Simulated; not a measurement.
**Calculated gradients around a point defect for ZnF2 with Cl replacing F**

Defect: Cl replacing F, neutral cell, 24 atoms; a supercell of ZnF2 (space group Pbcn) built from a computed structure from the Materials Project (it need not be an observed phase), with the ions relaxed around the defect (PBE).

```
Zn Cl F
1.0
     0.00000    5.65624    5.14289
     4.68135    0.00000    5.14289
     4.68135    5.65624    0.00000
Zn Cl F
8 1 15
Direct
  0.45575 0.29524 0.21076
  0.96670 0.76812 0.70573
  0.54278 0.71092 0.28483
  0.05540 0.20832 0.81416
  0.05194 0.20749 0.27584
  0.53776 0.70554 0.79246
  0.48451 0.28722 0.68883
  0.95307 0.78925 0.21007
  0.92813 0.12787 0.65829
  0.47532 0.60306 0.12995
  0.78590 0.13264 0.11917
  0.29816 0.62693 0.59572
  0.35823 0.22456 0.54084
  0.85606 0.71801 0.03998
  0.38869 0.04151 0.21847
  0.87876 0.53523 0.73204
  0.11840 0.46193 0.27585
  0.60866 0.95360 0.77541
  0.16056 0.29000 0.95111
  0.64565 0.76780 0.46168
  0.71582 0.37124 0.37221
  0.20762 0.87029 0.90648
  0.49298 0.41279 0.88006
  0.03314 0.89044 0.36007
```

Atoms are numbered from 1 in the order listed; like atoms form one site, named after its first atom.

The defect sits at fractional position (0.9281, 0.1279, 0.6583).

Level of theory: DFT, r2SCAN, plane waves and PAW, scalar-relativistic, 500 eV cutoff, Γ-centred 3×3×3 k-points, Fermi–Dirac smearing 0.01 eV.

Conventions: |V_zz| ≥ |V_yy| ≥ |V_xx|, η = (V_xx − V_yy)/V_zz, C_Q = eQV_zz/h.

Moments used: Q(35Cl) = -81.12 mb; Q(67Zn) = 122.0 mb. A dash for C_Q marks nuclei without such a moment.

The last gradient column comes from a run on the pure host: its own cell of 12 atoms at the same lattice, r2SCAN, 6×5×5 k-points, ions relaxed with PBE. Small differences can come from the two k-meshes.

(1) List the sites by distance from the defect with their parameters.

Answers

(1) The run is not spin-polarised.

```
site  atoms alike  distance (Å)  to the next image (Å)  V_zz (10²¹ V/m²)     η  C_Q (MHz)  V_zz (η) in the pure host
  Cl            1          0.00                   6.95             -7.52  0.82       14.7             F -8.12 (0.60)
 Zn4            1          2.22                   5.51             -2.96  0.70      -8.72               -0.97 (0.08)
 Zn2            1          2.26                   4.77             -2.97  0.75      -8.77               -0.97 (0.08)
 Zn5            1          2.29                   5.42             -3.06  0.28      -9.03               -0.97 (0.08)
 F23            1          2.77                   5.07             -9.38  0.49          –               -8.12 (0.60)
 F18            1          2.80                   5.22              7.73  0.87          –               -8.12 (0.60)
 Zn3            1          4.07                   4.46             -1.30  0.33      -3.84               -0.97 (0.08)
 F10            1          4.44                   4.93             -8.10  0.62          –               -8.12 (0.60)
```

The nearest sites are listed, then the nearest (where missing) and the farthest of each element: 8 of 24 sites, with |V_zz| up to 8.30 on the others.

Against the pure host, among the host's own atoms, the gradient tensor moves most on Zn2 at 2.26 Å, by 3.31 along its most changed direction (V_zz from -0.97 to -2.97, now along another axis); on F10, the farthest listed (4.44 Å), it moves by 0.57. On Zn4, Zn2 and F18 the largest value lies along another axis than in the host, so the two V_zz can't be compared directly.

The impurity has 3 Zn at 2.22–2.29 Å; also 1 Zn at 2.90 Å.

The defect repeats with the cell of 24 atoms, so it feels its images. Zn3 and F10 lie about as near to a second image as to the first, so V_zz and η there (zeros too) aren't those beside a lone defect. With these PAW files V_zz is typically within 2 to 3 % of all-electron values, but misses above 10 % occur on Zn. Where η is near 1 the sign of V_zz means little.

Of two timed runs behind this (inputs of 12 to 24 atoms), the shorter needed 73 s of wall time and the longer 3.3 min, on one thread of Arm Neoverse V1 or Arm Neoverse V2. Launch command: `dft run input.yaml --threads 1 --pin off --max-ram 3072MiB --backend cpu --events-out ev --progress --plain --runs-dir out`. The machines were shared with other jobs. The program was a development build.
